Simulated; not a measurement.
The calculation used DFT PBE, scalar-relativistic, plane waves, PAW. Settings: cutoff 420 eV, Γ-centred meshes spaced at most about 0.3 Å⁻¹, and about 0.25 Å⁻¹ or finer for metals (2π included), Gaussian smearing. No spin polarisation.

All energies are static (0 K, no zero-point motion).

Question: Order these relaxed structures of Si4P by energy, lowest first, with the energy over the lowest of them.
A.

Space group I4/mmm (No. 139). a = 6.714 Å, b = 6.714 Å, c = 3.345 Å, α = 90.00°, β = 90.00°, γ = 90.00°
```json
{"atom": "Si", "site": "8j", "symmetry": "m2m.", "x": "0.0000", "y": "0.2871", "z": "0.5000"}
{"atom": "P", "site": "2a", "symmetry": "4/mmm", "x": "0.0000", "y": "0.0000", "z": "0.0000"}
```

B.

Space group Im-3m (No. 229). a = 5.533 Å, b = 5.533 Å, c = 5.533 Å, α = 90.00°, β = 90.00°, γ = 90.00°
```json
{"atom": "Si", "site": "8c", "symmetry": ".-3m", "x": "0.2500", "y": "0.2500", "z": "0.2500"}
{"atom": "P", "site": "2a", "symmetry": "m-3m", "x": "0.0000", "y": "0.0000", "z": "0.0000"}
```

C.

Space group I4/mmm (No. 139). a = 4.339 Å, b = 4.339 Å, c = 8.977 Å, α = 90.00°, β = 90.00°, γ = 90.00°
```tsv
atom	site	symmetry	x	y	z
Si	4d	-4m2	0.0000	0.5000	0.2500
Si	4e	4mm	0.5000	0.5000	0.1268
P	2a	4/mmm	0.0000	0.0000	0.0000
```

Answer: A (0 meV/atom), C (144 meV/atom), B (239 meV/atom). Counting Si atoms around P (those within 1.25 times the shortest such distance or 1.15 times the sum of covalent radii, 1.27 where that leaves under three; the shortest distance is added where it exceeds 1.18 times the sum of covalent radii): A has P 8; C has P 18 from 3.1 Å; B has P 8. C holds Si–Si bonds in all directions (shortest 2.28 Å) (bonds between like non-metal atoms; other contacts aren't counted). All come from invented guesses. The lowest form computed isn't among them: it has space group C2/m (No. 12), 15.9 Å³/atom and lies 155 meV/atom below the best shown. Even the lowest of the cells shown lies +0.41 eV/atom against the elements.

Cells relaxed within their symmetry can be saddle points. Some types were kept out of the candidates beforehand, so the set may lack a known form.
